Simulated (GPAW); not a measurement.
## F (C2/c): G0W0 with GPAW, start to end

How does a plane-wave GW calculation on F (C2/c) run from the first input to the gap?

Method: LDA and many-body steps on it, plane waves, in GPAW 26.7.0.

### Step 1. Starting point

The structure is monoclinic, space group C2/c (No. 15). The conventional cell has a = 5.113 Å, b = 3.168 Å, c = 6.622 Å, α = 90.00°, β = 94.87°, γ = 90.00°. F has 1 F at 1.41 Å nearest.

The cell and positions are those that the Materials Project relaxed with its own functionals (PBE, PBE+U or r2SCAN), kept fixed.

### Step 2. Ground state

This step: GPAW 26.7.0; DFT, LDA, plane waves, PAW.

The ground-state density comes first.

Contents of run.py:

```python
import json
import numpy as np
from gpaw.mpi import world
from ase import Atoms
from gpaw import GPAW, PW, FermiDirac

atoms = Atoms(['F', 'F', 'F', 'F'],
    cell=[[2.5563224246, -1.5840272486, 0.0000000000],
      [2.5563224246, 1.5840272486, 0.0000000000],
      [-0.5621106040, 0.0000000000, 6.5977088989]],
    scaled_positions=[[0.5958328800, 0.9153359700, 0.5979555000],
      [0.0846640300, 0.4041671200, 0.9020445000],
      [0.4041671200, 0.0846640300, 0.4020445000],
      [0.9153359700, 0.5958328800, 0.0979555000]],
    pbc=(True, True, True))
calc = GPAW(mode=PW(600),
    xc='LDA',
    kpts={'size': (8, 8, 4), 'gamma': True},
    occupations=FermiDirac(0.001),
    nbands=-8,
    convergence={'density': 1e-6, 'bands': -3},
    maxiter=100,
    txt='gs.txt')
atoms.calc = calc
res = {'energy': atoms.get_potential_energy()}
kpts = calc.get_ibz_k_points()
res['kpts'] = kpts
res['eigenvalues'] = [calc.get_eigenvalues(kpt=k) for k in range(len(kpts))]
res['n_electrons'] = calc.get_number_of_electrons()
calc.write('gs.gpw')

if world.rank == 0:
    with open('result.json', 'w') as f:
        json.dump(res, f, default=lambda x: x.tolist())
```

Launch:

```bash
> mpirun -n 4 gpaw python run.py
```

The log of the run:

```text
__  _  _
 | _ |_)|_||  |
 |__||  | ||/\| - 26.7.0

Input parameters:
  mode=PW(ecut=600.0),
  convergence={'density': 1e-06, 'bands': -3},
  kpts=MonkhorstPack(size=(8, 8, 4), gamma=True),
  maxiter=100,
  nbands=-8,
  occupations=Occupations(name='fermi-dirac', width=0.001, fixmagmom=False),
  xc=XC(name='LDA')
  [... matrices ...]
Diagonalizing LCAO Hamiltonian
Converting LCAO to pw mode

        F

              F

        F

              F

Atoms  # Å, Bohr magnetons
|   | symbol |        x |         y |        z |    initial magnetic moments |
| 0 |      F | 3.526918 |  0.506102 | 3.945136 | ( 0.0000,  0.0000,  0.0000) |
| 1 |      F | 0.742561 |  0.506102 | 5.951427 | ( 0.0000,  0.0000,  0.0000) |
| 2 |      F | 1.023617 | -0.506102 | 2.652573 | ( 0.0000,  0.0000,  0.0000) |
| 3 |      F | 3.807973 | -0.506102 | 0.646282 | ( 0.0000,  0.0000,  0.0000) |

Unit cell  # Å
| periodic |         x |         y |        z |  lengths |    angles |
|      yes |  2.556322 | -1.584027 | 0.000000 | 3.007312 | 94.138048 |
|      yes |  2.556322 |  1.584027 | 0.000000 | 3.007312 | 94.138048 |
|      yes | -0.562111 |  0.000000 | 6.597709 | 6.621611 | 63.568917 |

Number of symmetries: 2
Symmetry operations  # r_c * U_cc + t_c -> r_c
|   | kind |            matrix            |
| 0 |  E   |  1, 0, 0,  0, 1, 0,  0, 0, 1 |
| 1 |  i   | -1, 0, 0,  0,-1, 0,  0, 0,-1 |

BZ-sampling:
  Number of BZ points: 256
  Number of IBZ points: 132

  Monkhorst-Pack size: [8, 8, 4]
  Monkhorst-Pack shift: [0.0625, 0.0625, 0.125]

K-points  # in reciprocal-cell coordinates
|     |                                coordinates |     weight |
|   0 | (  0.00000000,   0.00000000,   0.00000000) | 0.00390625 |
|   1 | (  0.00000000,   0.00000000,   0.25000000) | 0.00781250 |
|   2 | (  0.00000000,   0.00000000,   0.50000000) | 0.00390625 |
|   3 | (  0.00000000,   0.12500000,  -0.25000000) | 0.00781250 |
|   4 | (  0.00000000,   0.12500000,   0.00000000) | 0.00781250 |
|   5 | (  0.00000000,   0.12500000,   0.25000000) | 0.00781250 |
|   6 | (  0.00000000,   0.12500000,   0.50000000) | 0.00781250 |
|   7 | (  0.00000000,   0.25000000,  -0.25000000) | 0.00781250 |
|   8 | (  0.00000000,   0.25000000,   0.00000000) | 0.00781250 |
|   9 | (  0.00000000,   0.25000000,   0.25000000) | 0.00781250 |
| ... |                                            |            |
| 131 | (  0.50000000,   0.50000000,   0.50000000) | 0.00390625 |

Plane wave coefficients: 1810
Cutoff: 600.0 eV

Spin-components: 1 (collinear spins)
Bands:           22
Projectors:      20
Spin-degeneracy: 2
Datatype:        complex128

  Storage: CPU
  Wave functions: 82_380_672 bytes (20_595_168 per core)
  Projectors: 67_402_368 bytes (16_850_592 per core)
  [... matrices ...]
Parallelization:
  kpt:    4
  domain: 1
  band:   1

Density:
  Valence electrons: 28.0
  Components: 1
  Grid points: [18 18 40]
  Charge: 0.0  # |e|

Potential:
  Grid points: [18 18 40]

species:
  F:
    name:    Fluorine
    Z:       9.0
    valence: 7
    core:    2
    charge:  0.0  # [|e|]
    compensation charges:
      type: gauss
      rc: 0.20  # [Å]
      lmax: 2
    cutoffs:
      filter: 1.14  # [Å]
      core: 0.74  # [Å]
    projectors
    | kind |    occ | energy [eV] | rcut [Å] |
    |   2s |  2.000 |     -29.647 |    0.635 |
    |   2p |  5.000 |     -11.293 |    0.635 |
    |    s |        |      -2.435 |    0.635 |
    |    p |        |      15.918 |    0.635 |
    |    d |        |       0.000 |    0.635 |

    Using partial waves for F as LCAO basis

Reference energy: -10795.835169  # eV

eigensolver:
  PPCG
  Converge bands: -3
  niter=2

density mixing:
  MSR1-Mixer
  Pratt-step length: 0.05
  Maximum mixing coefficient: 0.75
  Old densities: 10
  SVD Regularization: 0.005
  Good broyden scale: 1.0
  Trust region scale: 1.0
  Backstep threshold: 4.0
  History deletion threshold: 6.0
  Fourier metric: weight=20.0, sigma=0.015

occupation numbers:
  Fermi-Dirac:
    width: 0.0010  # eV

poisson solver:
  ecut: 4800.0  # eV

xc functional:
  name: None

Initialization done in: 1.117 s

convergence criteria:
- Maximum integral of absolute [dens]ity change: 1e-06 electrons / valence electron
- Maximum [total energy] change in last 3 cyles: 0.0005 eV / valence electron
- Maximum integral of absolute [eigenst]ate change: 4e-08 eV^2 / valence electron
maximum number of iterations: 100

SCF iterations
|iter     |     time |      energy | eigst |  dens |
|iter:   1|  |  -10.248523 | +2.21 |       |
|iter:   2|  |  -10.044845 | +0.84 | -1.01 |
|iter:   3|  |   -8.597542 | -0.36 | -1.04 |
|iter:   4|  |   -8.525186 | -1.47 | -1.64 |
|iter:   5|  |   -8.524802 | -2.61 | -2.64 |
|iter:   6|  |   -8.524802c| -4.13 | -3.11 |
|iter:   7|  |   -8.524800c| -5.02 | -3.54 |
|iter:   8|  |   -8.524800c| -5.91 | -4.79 |
|iter:   9|  |   -8.524800c| -7.11 | -5.15 |
|iter:  10|  |   -8.524800c| -8.33c| -5.43 |
|iter:  11|  |   -8.524800c| -9.28c| -6.47c|

Converged in 11 steps
SCF loop duration: 17.660 s (1.605 s/step)
Energy contributions relative to reference atoms: (reference = -10795.835169)
  [... matrices ...]
Energy contributions:
  Kinetic:          13.604137
  Coulomb:         -12.909574
  Zero:              0.897773
  External:          0.000000
  Xc:              -10.117137
  Entropy:          -0.000000
  Spinorbit:         0.000000
  ----------------------------
  Free energy:      -8.524800
  Extrapolated:     -8.524800

dipole moment: (0.000002, 0.000000, 0.000003)  # |e|*Ang

Fermi level: -1.947
Eigenvalues  # (at kpt = [0.000, 0.000, 0.000])
| band index |      eig [eV] | occ [0-2] |
|          0 |       -28.589 |     2.000 |
|        ... |               |           |
|          6 |        -7.032 |     2.000 |
|          7 |        -6.950 |     2.000 |
|          8 |        -6.842 |     2.000 |
|          9 |        -6.791 |     2.000 |
|         10 |        -4.203 |     2.000 |
|         11 |        -3.873 |     2.000 |
|         12 |        -3.744 |     2.000 |
|         13 |        -3.685 |     2.000 |
|         14 |        -1.169 |     0.000 |
|         15 |        -0.023 |     0.000 |
|         16 |         5.671 |     0.000 |
|         17 |         8.078 |     0.000 |
|         18 |         9.379 |     0.000 |
|         19 |        15.339 |     0.000 |
|         20 |        16.836 |     0.000 |
|         21 |        18.711 |     0.000 |

Gap: 2.516 eV
Transition (v -> c):
  (s=0, k=0, n=13, [0.00, 0.00, 0.00]) -> (s=0, k=0, n=14, [0.00, 0.00, 0.00])
No difference between direct/indirect transitions
# Writing to gs.gpw (mode='')
  [... matrices ...]
```

It took 20 s on 4 MPI ranks of Arm Neoverse V2, shared host; peak memory 0.74 GiB; 81 s of CPU time.

This step gave:

```
total energy               : -8.525 eV
gap                        : 2.516 eV
k of the valence top       : 0, 0, 0
k of the conduction bottom : 0, 0, 0
least direct gap           : 2.516 eV
```

The gap is direct, at Γ.

### Step 3. Bands along the symmetry lines

The cheap functional maps the bands first; the places of the edges decide which points the dearer methods must see.

Contents of run.py:

```python
import json
import numpy as np
from gpaw.mpi import world
from gpaw import GPAW

path = [[0.000000, 0.000000, 0.000000],
    [-0.043336, 0.043336, 0.000000],
    [-0.086672, 0.086672, 0.000000],
    [-0.130008, 0.130008, 0.000000],
    [-0.173344, 0.173344, 0.000000],
    [-0.216680, 0.216680, 0.000000],
    [-0.260016, 0.260016, 0.000000],
    [-0.303352, 0.303352, 0.000000],
    [-0.346689, 0.346689, -0.000000],
    [-0.653311, -0.346689, 0.000000],
    [-0.634148, -0.365852, 0.000000],
    [-0.614984, -0.385016, 0.000000],
    [-0.595820, -0.404180, 0.000000],
    [-0.576656, -0.423344, 0.000000],
    [-0.557492, -0.442508, 0.000000],
    [-0.538328, -0.461672, 0.000000],
    [-0.519164, -0.480836, 0.000000],
    [-0.500000, -0.500000, 0.000000],
    [-0.437500, -0.437500, 0.000000],
    [-0.375000, -0.375000, 0.000000],
    [-0.312500, -0.312500, 0.000000],
    [-0.250000, -0.250000, 0.000000],
    [-0.187500, -0.187500, 0.000000],
    [-0.125000, -0.125000, 0.000000],
    [-0.062500, -0.062500, 0.000000],
    [0.000000, 0.000000, 0.000000],
    [-0.062500, -0.062500, 0.062500],
    [-0.125000, -0.125000, 0.125000],
    [-0.187500, -0.187500, 0.187500],
    [-0.250000, -0.250000, 0.250000],
    [-0.312500, -0.312500, 0.312500],
    [-0.375000, -0.375000, 0.375000],
    [-0.437500, -0.437500, 0.437500],
    [-0.500000, -0.500000, 0.500000],
    [-0.519956, -0.480044, 0.500000],
    [-0.539912, -0.460088, 0.500000],
    [-0.559868, -0.440132, 0.500000],
    [-0.579824, -0.420176, 0.500000],
    [-0.599781, -0.400219, 0.500000],
    [-0.619737, -0.380263, 0.500000],
    [-0.639693, -0.360307, 0.500000],
    [-0.659649, -0.340351, 0.500000],
    [-0.340351, 0.340351, 0.500000],
    [-0.297807, 0.297807, 0.500000],
    [-0.255263, 0.255263, 0.500000],
    [-0.212719, 0.212719, 0.500000],
    [-0.170176, 0.170176, 0.500000],
    [-0.127632, 0.127632, 0.500000],
    [-0.085088, 0.085088, 0.500000],
    [-0.042544, 0.042544, 0.500000],
    [0.000000, 0.000000, 0.500000],
    [0.000000, 0.000000, 0.437500],
    [0.000000, 0.000000, 0.375000],
    [0.000000, 0.000000, 0.312500],
    [0.000000, 0.000000, 0.250000],
    [0.000000, 0.000000, 0.187500],
    [0.000000, 0.000000, 0.125000],
    [0.000000, 0.000000, 0.062500],
    [0.000000, 0.000000, 0.000000],
    [-0.500000, 0.000000, 0.500000],
    [-0.437500, 0.000000, 0.437500],
    [-0.375000, 0.000000, 0.375000],
    [-0.312500, 0.000000, 0.312500],
    [-0.250000, 0.000000, 0.250000],
    [-0.187500, 0.000000, 0.187500],
    [-0.125000, 0.000000, 0.125000],
    [-0.062500, 0.000000, 0.062500],
    [0.000000, 0.000000, 0.000000],
    [-0.062500, 0.000000, 0.000000],
    [-0.125000, 0.000000, 0.000000],
    [-0.187500, 0.000000, 0.000000],
    [-0.250000, 0.000000, 0.000000],
    [-0.312500, 0.000000, 0.000000],
    [-0.375000, 0.000000, 0.000000],
    [-0.437500, 0.000000, 0.000000],
    [-0.500000, 0.000000, 0.000000]]
calc = GPAW('gs.gpw').fixed_density(kpts=path,
    symmetry='off',
    nbands=24,
    convergence={'bands': 20},
    txt='bands.txt')
res = {}
kpts = calc.get_ibz_k_points()
res['kpts'] = kpts
res['eigenvalues'] = [calc.get_eigenvalues(kpt=k) for k in range(len(kpts))]
res['n_electrons'] = calc.get_number_of_electrons()

if world.rank == 0:
    with open('result.json', 'w') as f:
        json.dump(res, f, default=lambda x: x.tolist())
```

Launch:

```bash
> mpirun -n 4 gpaw python run.py
```

The log of the run:

```text
Diagonalizing LCAO Hamiltonian
Converting LCAO to pw mode
convergence criteria:
- Maximum integral of absolute [eigenst]ate change: 4e-08 eV^2 / valence electron
maximum number of iterations: 100

SCF iterations
|iter     |     time |      energy | eigst |  dens |
|iter:   1|  |             | +2.43 |       |
|iter:   2|  |             | +0.90 |       |
|iter:   3|  |             | -0.42 |       |
|iter:   4|  |             | -2.10 |       |
|iter:   5|  |             | -3.66 |       |
|iter:   6|  |             | -5.04 |       |
|iter:   7|  |             | -6.38 |       |
|iter:   8|  |             | -7.59c|       |
SCF steps: 8
  __  _  _
 | _ |_)|_||  |
 |__||  | ||/\| - 26.7.0

Input parameters:
  mode=PW(ecut=600.0),
  convergence={'bands': 20},
  gpts=array([18, 18, 40]),
  kpts=KPoints(kpts=array([[ 0.      ,  0.      ,  0.      ],
         [-0.043336,  0.043336,  0.      ],
         [-0.086672,  0.086672,  0.      ],
         [-0.130008,  0.130008,  0.      ],
[...]
[-0.21668 ,  0.21668 ,  0.      ],
[...]
[-0.59582 , -0.40418 ,  0.      ],
[...]
[-0.5     , -0.5     ,  0.      ],
[...]
[ 0.      ,  0.      ,  0.      ],
[...]
[-0.085088,  0.085088,  0.5     ],
         [-0.042544,  0.042544,  0.5     ],
         [ 0.      ,  0.      ,  0.5     ],
         [ 0.      ,  0.      ,  0.4375  ],
[...]
[ 0.      ,  0.      ,  0.      ],
[...]
[ 0.      ,  0.      ,  0.      ],
[...]
[-0.375   ,  0.      ,  0.      ],
         [-0.4375  ,  0.      ,  0.      ],
         [-0.5     ,  0.      ,  0.      ]])),
  maxiter=100,
  nbands=24,
  occupations=Occupations(name='fermi-dirac', width=0.001, fixmagmom=False),
  parallel={},
  symmetry=Symmetry(point_group=False, time_reversal=False),
  xc=XC(name='LDA')
  [... matrices ...]
timing:  # [seconds]
  Total: 0.025  # ━━━━━━━━━━━━━━━━━━━━━━━━━━━━━━━━━━━━━━━━━━━━━━━━━━━━━━━━━━━
```

Elapsed: 11 s, on 4 MPI ranks; peak memory 0.74 GiB.

This step gave:

```yaml
gap: 2.516 eV
k_of_the_valence_top: 0, 0, 0
k_of_the_conduction_bottom: 0, 0, 0
least_direct_gap: 2.516 eV
```

The gap is 2.516 eV, as in the run before at this level.

The electronic bands at the labelled points (eV, zero at the top of the highest filled band):

| point | band 11 | band 12 | band 13 | band 14 | band 15 | band 16 | band 17 | band 18 |
| --- | --- | --- | --- | --- | --- | --- | --- | --- |
| Γ | -0.52 | -0.19 | -0.06 | 0.00 | 2.52 | 3.66 | 9.36 | 11.76 |
| halfway | -0.40 | -0.40 | -0.27 | -0.12 | 2.90 | 3.48 | 11.49 | 13.87 |
| C | -0.80 | -0.59 | -0.33 | -0.19 | 3.05 | 3.41 | 14.70 | 15.42 |
| jump to C2 | -0.80 | -0.59 | -0.33 | -0.19 | 3.05 | 3.41 | 14.70 | 15.42 |
| halfway | -0.98 | -0.64 | -0.31 | -0.18 | 2.89 | 3.53 | 14.39 | 15.47 |
| Y2 | -1.04 | -0.68 | -0.32 | -0.18 | 2.83 | 3.57 | 14.31 | 15.14 |
| halfway | -0.58 | -0.56 | -0.21 | -0.13 | 2.70 | 3.62 | 11.18 | 13.40 |
| Γ | -0.52 | -0.19 | -0.06 | 0.00 | 2.52 | 3.66 | 9.36 | 11.76 |
| halfway | -0.57 | -0.41 | -0.30 | -0.22 | 2.82 | 3.50 | 11.29 | 12.99 |
| M2 | -0.64 | -0.64 | -0.47 | -0.47 | 3.20 | 3.20 | 14.67 | 14.67 |
| halfway | -0.60 | -0.60 | -0.42 | -0.42 | 3.20 | 3.20 | 14.82 | 14.82 |
| D | -0.50 | -0.50 | -0.35 | -0.35 | 3.20 | 3.20 | 15.21 | 15.21 |
| jump to D2 | -0.50 | -0.50 | -0.35 | -0.35 | 3.20 | 3.20 | 15.21 | 15.21 |
| halfway | -0.31 | -0.31 | -0.18 | -0.18 | 3.14 | 3.14 | 12.11 | 12.11 |
| A | -0.39 | -0.39 | -0.03 | -0.03 | 3.08 | 3.08 | 10.26 | 10.26 |
| halfway | -0.49 | -0.25 | -0.05 | -0.01 | 2.68 | 3.48 | 9.61 | 11.12 |
| Γ | -0.52 | -0.19 | -0.06 | 0.00 | 2.52 | 3.66 | 9.36 | 11.76 |
| jump to L2 | -0.57 | -0.51 | -0.17 | -0.05 | 3.14 | 3.20 | 14.40 | 14.58 |
| halfway | -0.46 | -0.35 | -0.18 | -0.08 | 2.86 | 3.44 | 11.11 | 12.61 |
| Γ | -0.52 | -0.19 | -0.06 | 0.00 | 2.52 | 3.66 | 9.36 | 11.76 |
| halfway | -0.48 | -0.39 | -0.15 | -0.11 | 2.78 | 3.55 | 10.96 | 13.31 |
| V2 | -0.67 | -0.61 | -0.18 | -0.14 | 3.23 | 3.25 | 14.17 | 14.22 |

### Step 4. Empty states on the mesh, 4×4×2 mesh, 52 bands

The sums over transitions need many empty states on a uniform mesh; this step solves for them.

Contents of run.py:

```python
import json
import numpy as np
from gpaw.mpi import world
from gpaw import GPAW

calc = GPAW('gs.gpw').fixed_density(kpts={'size': (4, 4, 2), 'gamma': True},
    nbands=60,
    convergence={'bands': 52},
    txt='nscf.txt')
calc.write('full.gpw', mode='all')
res = {}
kpts = calc.get_ibz_k_points()
res['kpts'] = kpts
res['eigenvalues'] = [calc.get_eigenvalues(kpt=k) for k in range(len(kpts))]
res['n_electrons'] = calc.get_number_of_electrons()

if world.rank == 0:
    with open('result.json', 'w') as f:
        json.dump(res, f, default=lambda x: x.tolist())
```

Launch:

```bash
> mpirun -n 4 gpaw python run.py
```

The log of the run:

```text
Diagonalizing LCAO Hamiltonian
Converting LCAO to pw mode
convergence criteria:
- Maximum integral of absolute [eigenst]ate change: 4e-08 eV^2 / valence electron
maximum number of iterations: 100

SCF iterations
|iter     |     time |      energy | eigst |  dens |
|iter:   1|  |             | +3.73 |       |
|iter:   2|  |             | +2.47 |       |
|iter:   3|  |             | +1.35 |       |
[...]
|iter:  10|  |             | -6.55 |       |
|iter:  11|  |             | -7.22 |       |
|iter:  12|  |             | -7.70c|       |
SCF steps: 12
  __  _  _
 | _ |_)|_||  |
 |__||  | ||/\| - 26.7.0

Input parameters:
  mode=PW(ecut=600.0),
  convergence={'bands': 52},
  gpts=array([18, 18, 40]),
  kpts=MonkhorstPack(size=(4, 4, 2), gamma=True),
  maxiter=100,
  nbands=60,
  occupations=Occupations(name='fermi-dirac', width=0.001, fixmagmom=False),
  parallel={},
  xc=XC(name='LDA')
# Writing to full.gpw (mode='all')
  [... matrices ...]

timing:  # [seconds]
  Total: 0.033  # ━━━━━━━━━━━━━━━━━━━━━━━━━━━━━━━━━━━━━━━━━━━━━━━━━━━━━━━━━━━
```

Wall time 12 s (4 MPI ranks); peak memory 0.72 GiB.

Numbers from this step:

```
gap                                                           : 2.516 eV
k of the valence top                                          : 0, 0, 0
k of the conduction bottom                                    : 0, 0, 0
least direct gap                                              : 2.516 eV
k points computed                                             : 20
lowest point of the top converged band, above the valence top : 46.16 eV
```

On this mesh the gap is 2.516 eV.

[end of part 1 of 2]

[Paths, hosts, dates, memory and timing lines, banners, echoed tables and standing remarks are left out of the program output.]

[Logs are printed without paths, hosts, clocks, repeated set-up lines and the standing remarks that a program may print on its own settings, such as how far it seeks lower states.]

[Runs of the session that timed out or met a known fault of the program may be left out.]

[Hosts, paths, dates, database ids (printed as entryN), source tags and the programs' standing remarks are cut or masked in the printed files.]
